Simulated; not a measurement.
## WO3 under strain: 17O NMR of the central transition

Cell: an entry of the Crystallography Open Database (COD), relaxed with PBE at fixed cell and then changed (x and y stretched by 3 %).

```yaml
crystal:
  lattice:
    - [5.41883, 0.00000, 0.00000]
    - [0.00000, 5.28184, 0.00000]
    - [-0.28186, 0.00000, 7.64510]
  atoms:
    - { symbol: W, position: [0.25497, 0.26304, 0.28627] }
    - { symbol: W, position: [0.74503, 0.76304, 0.21373] }
    - { symbol: W, position: [0.74503, 0.73696, 0.71373] }
    - { symbol: W, position: [0.25497, 0.23696, 0.78627] }
    - { symbol: O, position: [0.95841, 0.04434, 0.20827] }
    - { symbol: O, position: [0.04159, 0.54434, 0.29173] }
    - { symbol: O, position: [0.04159, 0.95566, 0.79173] }
    - { symbol: O, position: [0.95841, 0.45566, 0.70827] }
    - { symbol: O, position: [0.44943, 0.95420, 0.20838] }
    - { symbol: O, position: [0.55057, 0.45420, 0.29162] }
    - { symbol: O, position: [0.55057, 0.04580, 0.79162] }
    - { symbol: O, position: [0.44943, 0.54580, 0.70838] }
    - { symbol: O, position: [0.25187, 0.33430, 0.00768] }
    - { symbol: O, position: [0.74813, 0.83430, 0.49232] }
    - { symbol: O, position: [0.74813, 0.66570, 0.99232] }
    - { symbol: O, position: [0.25187, 0.16570, 0.50768] }
```

Sites (sets of like atoms) are named by element and the number of their first atom in this list.

The numbers come from a DFT calculation (PBE, plane waves and PAW (field gradients read without the response of the frozen cores, which leaves them typically 4 to 6 % off), scalar-relativistic, 420 eV cutoff, Γ-centred 4×4×3 k-points, Fermi–Dirac smearing 0.02 eV).

17O has I = 5/2 and Q = -25.58 mb (Pyykkö 2018); at 11.7 T its Larmor frequency is ν₀ = 67.6 MHz. Only the quadrupole interaction is simulated: positions count from each site's isotropic chemical shift, and J coupling is left out, as are shift anisotropy and dipolar coupling, which fast spinning averages.

Question: What does the 17O spectrum (fast magic-angle spinning) show for each site?

Answer: 

```tsv
site	first shell	C_Q (MHz)	η	P_Q (MHz)	δ_QIS (ppm)	breadth (kHz)
O5	2 W at 1.88–2.05 Å, angle 156°	-3.09	0.42	3.18	-13.3	2.08
O9	2 W at 1.89–2.04 Å, angle 150°	-3.37	0.19	3.39	-15.1	2.30
O13	2 W at 1.77–2.16 Å, angle 153°	-1.62	0.22	1.63	-3.50	0.536
```

δ_QIS = −(ν_Q²/30ν₀²)[I(I+1) − 3/4](1 + η²/3) × 10⁶ ppm with ν_Q = 3|C_Q|/[2I(2I−1)]; it falls as 1/B₀² in ppm, and the breadth as 1/B₀ in kHz.

At O5 and O9 V_zz runs parallel to the line that joins its two neighbours (within 10°) in each case. At O13 V_zz points along the longer of its two bonds, to W (within 11°).

Without spin–orbit coupling the gradients at and beside W can be off by some per cent, at some sites by more. At this changed cell the PBE pressure is -9 GPa. The atoms aren't relaxed in the changed cell (largest force 0.9 eV/Å).

The run took 15 s of wall time (15 s of CPU time) and 0.63 GiB at its peak, on 1 thread of AMD EPYC 9R14 (Zen 4) (x86_64; 16 cores open to the job, memory cap 3.0 GiB, no GPU), a shared host with a load of 0.2 a core.
